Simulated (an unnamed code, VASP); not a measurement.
## One calculation of Cr, two programs

```
Cr
1.0
     3.77519    0.00000    0.00000
    -1.88759    3.26941    0.00000
     0.00000    0.00000    4.30247
Cr
4
Cartesian
  0.0000 0.0000 1.0756
  0.0000 0.0000 3.2269
  0.0000 2.1796 3.2269
  1.8876 1.0898 1.0756
```

Alike in both runs: functional PBEsol; k mesh 15 × 15 × 12; occupations gaussian, width 0.1 eV; no spin polarisation.

The unnamed code relaxed the structure, and its values are those at the end. VASP's run is a single point on that final structure, the one shown.

|  | VASP | unnamed code |
| --- | --- | --- |
| version | VASP 6.6.1 | unnamed code |
| potentials or method | VASP PAW PBE potentials, release 64 (Cr_pv) | scalar-relativistic, plane waves, PAW |
| plane-wave cutoff (eV) | 520 | 420 |
| valence electrons in the cell | 48 | 56 |

|  | VASP | unnamed code | unnamed code less VASP |
| --- | --- | --- | --- |
| gap on the k mesh at the Fermi level (eV) | none | none | - |
| pressure (GPa) | -1.1 | 0.0 | +1.10 |

A gap of «none» marks a metal or a gap that the smearing closes. The two sets of potentials don't hold the same shells in valence.

Caveats: the PAW data sets were made with another functional, which shifts forces and pressure a little (VASP); the run has no spin polarisation. Spin polarisation is off, so any magnetic state and its effect on volume and gap are missing.
